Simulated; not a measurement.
Runs of the program on SnS. It takes space group Cmmm (No. 65, orthorhombic). The conventional cell has a = 3.709 Å, b = 5.301 Å, c = 5.194 Å, α = 90.00°, β = 90.00°, γ = 90.00°. Sn (site symmetry mmm) is surrounded by 4 S at 3.19 Å and 4 Sn at 3.23 Å. S (site symmetry mmm) is surrounded by 4 Sn at 3.19 Å and 4 S at 3.23 Å. The cell was built by a generator and needn't be a form met in nature.

| task | level | atoms under strain | gap on the mesh (eV) | pressure (GPa) |
| --- | --- | --- | --- | --- |
| elastic constants | PBE | relaxed | none | (a) |
| phonons | PBE | - | none | - |
| elastic constants | PBEsol | relaxed | none | -8.7 |
| phonons | PBEsol | - | none | - |

Alike in all rows: potentials or basis built-in PAW; no spin polarisation; cell as given; k mesh 7 × 7 × 4; cutoff (eV) 420; smearing fermi-dirac 0.05 eV.

**Question.** Estimate the missing entries.

**Answer.** (a) -5.9.

Caveats: the cell is more than 3 GPa from zero pressure, which shifts response properties (some runs); the elastic tensor has a negative eigenvalue, so either the cell is unstable as it stands or the mesh is too thin (some runs); some modes are imaginary (some runs); the PAW data sets come from PBE, with cores solved anew for the run's functional, which leaves a small shift of forces and pressure (some runs).

A k mesh can miss the band edges, and the runs leave out spin-orbit coupling on Sn.

A gap of «none» marks a metal or a gap under the smearing width.

Wall times: PBEsol phonon run, 10 s; PBE phonon run, 11 s; PBEsol elastic-constant run (2 atoms), 16 s; PBE elastic-constant run (2 atoms), 17 s. They ran on 2 threads of Arm Neoverse V1. Launch command: `dft run input.yaml --threads 2 --pin off --max-ram 5632MiB --backend cpu --events-out ev --progress --plain --runs-dir out`. Each time covers all that its run computed. The hosts were shared, so the times are rough. The program was a development build.
